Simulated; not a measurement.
The elements of this relaxed trial crystal are hidden behind letters.

```
lattice vectors (Å)
  -2.2821    6.8625    3.2407
   2.2821   -6.8625    3.2407
   2.2821    6.8625   -3.2407
fractional positions
X 0.0003 0.0003 0.0000
Z 0.3370 0.0009 0.3361
Z 0.6647 0.0009 0.6639
Q 0.7737 0.2737 0.5000
Q 0.3968 0.2371 0.1597
Q 0.0773 0.2371 0.8403
```

Theory: DFT PBE, scalar-relativistic, plane waves, PAW. Settings of the last relaxation (6-atom cell): 420 eV, 8×8×8 k points, Gaussian smearing of 0.02 eV, no spin polarisation.

```
Space group                              : Imm2 (No. 44)
Conventional cell                        : a = 4.564 Å, b = 13.725 Å, c = 6.481 Å
Volume per atom                          : 33.84 Å³
Density                                  : 5.50 g/cm³
Formation energy                         : −0.460 eV/atom
Gap on the 8×8×8 mesh of the 6-atom cell : 0.67 eV
```

Energies are uncorrected and count from the elements' standard states at the same level.

Problem. X is a d-block element of period 4, Z is a d-block element of period 5 and Q is a p-block element of period 5. Which elements are they?

Solution. X = Zn, Z = Cd, Q = Te, so the formula is ZnCd2Te3. Density times volume gives a mean mass of 5.50 × 33.84/1.6605 = 112.1 u per atom, and this set has 112.2 u. Among the elements that the hints allow, noble gases aside, only these give it. Zn has 4 Te at 2.68–2.71 Å; around Cd lie 4 Te at 2.85–2.86 Å; around Te on a site of symmetry mm2 lie 2 Zn at 2.71 Å and 2 Cd at 2.86 Å; 1 more site not described.

These runs have no spin–orbit coupling, which can matter for Te. Kohn–Sham gaps at this level usually fall short of measured ones. The missing spin–orbit coupling can work the other way here. A later test with randomly moved atoms came back to the same energy, though modes that don't fit the test's cell weren't probed.

Of two of the runs behind this (PBE cell relaxation; inputs of 6 atoms), the shorter took 78 s of wall time and the longer 8.9 min, on one thread of Arm Neoverse V2. Launch command: `dft run input.yaml --threads 1 --pin off --max-ram 2560MiB --backend cpu --events-out ev --progress --plain --runs-dir out`. The hosts were shared, so the times are rough. The program was a development build.
